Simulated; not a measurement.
A relaxed cell of CaSi₃ is given with its symmetry left out. The cell was found from a structure generator's guess, not taken from experiment.

Method: DFT PBE, scalar-relativistic, plane waves, PAW. Cutoff 420 eV, Γ-centred mesh, Gaussian smearing, no spin polarisation.

```
Ca Si
1.0
     3.81033    0.00000    0.00000
    -1.90516    3.29984    0.00000
     0.00000    0.00000    6.51666
Ca Si
1 3
Direct
  0.33333 0.66667 0.50000
  0.00000 0.00000 0.81065
  0.33333 0.66667 0.00000
  0.00000 0.00000 0.18935
```

Energies over the elements count from the elements' standard structures at the same level, with no fitted energy shifts.

Question: What space group does it have?

Answer: P-6m2 (No. 187). Conventional cell: a = 3.810 Å, c = 6.517 Å. Ca has 6 Si at 2.99 Å, 2 Si at 3.26 Å and 6 Ca at 3.81 Å; Si on a site of symmetry 3m has 4 Si at 2.47–2.52 Å and 3 Ca at 2.99 Å; Si on a site of symmetry -6m2 has 6 Si at 2.52 Å and 2 Ca at 3.26 Å.

Question: How far does it lie from the elements in energy?

Answer: +0.02 eV/atom. The formation energy is too near zero to say whether this cell lies below the elements.

Question: Is it a metal?

Answer: Yes, bands cross the Fermi level on the 12×12×8 mesh.

Question: From what recipe could a structure generator have reached it?

Answer: One such recipe: close-packed layers stacked ABAB, next cell at A (P-6m2, No. 187). Other recipes can lead to the same cell.

The last run used a 12×12×8 mesh (in the run's order of axes) for its 4-atom cell and Gaussian smearing of 0.10 eV. The k mesh leaves some 4 meV/atom of noise in the energy of each metallic cell. A structure relaxed within its symmetry needn't be a true minimum.

Wall-clock times with 4 atoms in the input, where recorded: PBE single point, 5.3 s; PBE cell relaxation (3 runs), 19 s to 2.5 min each. They ran on one thread of AMD EPYC (Zen 3). Launch command: `dft run input.yaml --threads 1 --pin off --max-ram 2560MiB --backend cpu --events-out ev --progress --plain --runs-dir out`. This isn't a like-for-like benchmark. The hosts were shared, so the times are rough. The program was a development build.
